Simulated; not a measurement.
Computed with an electronic-structure code, DFT PBE, scalar-relativistic, plane waves, PAW. Settings: cutoff 420 eV, Γ-centred meshes spaced at most about 0.3 Å⁻¹, and about 0.25 Å⁻¹ or finer for metals (2π included), Gaussian smearing. Spin is collinear in cells that carry moments; the others ran without spin or lost their moments.

Each guess is relaxed in cell and atoms at zero pressure, on a coarse mesh first where it starts far from rest and then on a converged one. The steps can't lower the symmetry of the start, but it can rise. Energies are static (0 K, no zero-point motion).

Two unrelaxed guesses for MnSi4C:

Guess 1. (collinear spin from parallel moments)

```yaml
crystal:
  lattice:
    - [3.60743, 0.00000, 0.00000]
    - [0.00000, 3.60743, 0.00000]
    - [0.00000, 0.00000, 5.38165]
  atoms:
    - { symbol: Mn, position: [0.50000, 0.50000, 0.50000] }
    - { symbol: Si, position: [0.00000, 0.50000, 0.76448] }
    - { symbol: Si, position: [0.50000, 0.00000, 0.76448] }
    - { symbol: Si, position: [0.00000, 0.50000, 0.23552] }
    - { symbol: Si, position: [0.50000, 0.00000, 0.23552] }
    - { symbol: C, position: [0.00000, 0.00000, 0.00000] }
```

Guess 2. (collinear spin from parallel moments)

```yaml
crystal:
  lattice:
    - [0.00000, 3.63668, 3.63668]
    - [3.63668, 0.00000, 3.63668]
    - [3.63668, 3.63668, 0.00000]
  atoms:
    - { symbol: Mn, position: [0.75000, 0.75000, 0.75000] }
    - { symbol: Si, position: [0.87549, 0.37484, 0.37484] }
    - { symbol: Si, position: [0.37484, 0.37484, 0.37484] }
    - { symbol: Si, position: [0.37484, 0.87549, 0.37484] }
    - { symbol: Si, position: [0.37484, 0.37484, 0.87549] }
    - { symbol: C, position: [0.00000, 0.00000, 0.00000] }
```

Question: Which guess leads to the lower structure, and by how much?

Answer: Guess 1 ends lower, by 0.93 eV/atom. Guess 1: P4/mmm at 11.7 Å³/atom → P4/mmm at 12.3 Å³/atom; Guess 2: F-43m at 16.0 Å³/atom → F-43m at 13.7 Å³/atom. Counting C or Si atoms around Mn (for each partner element, those within 1.25 times its shortest distance or 1.15 times the sum of covalent radii, where it is the nearest in units of that sum or under 1.3), the end of guess 1 has Mn 8 and the end of guess 2 has Mn 12. The end of guess 1 holds Si–Si chains (shortest 2.50 Å); the end of guess 2 holds Si–Si bonds in all directions (shortest 2.43 Å). End of guess 1. Conventional cell: a = 3.836 Å, c = 5.010 Å. Mn has 8 Si at 2.29 Å; Si is surrounded by 2 C at 2.29 Å, 2 Mn at 2.29 Å, 2 Si at 2.50–2.51 Å and 4 Si at 2.71 Å; C has 8 Si at 2.29 Å. End of guess 2. Conventional cell: a = 6.896 Å. Around Mn lie 12 Si at 2.86 Å and 4 C at 2.99 Å; Si has 6 Si at 2.43–2.45 Å, 3 C at 2.86 Å and 3 Mn at 2.86 Å; C is surrounded by 12 Si at 2.86 Å and 4 Mn at 2.99 Å.

Ends held by symmetry can be saddle points. Even the lowest of the cells shown lies +0.28 eV/atom against the elements. Another magnetic order may lie lower. Some candidate types were left out of the draw beforehand, so a known form may be missing.
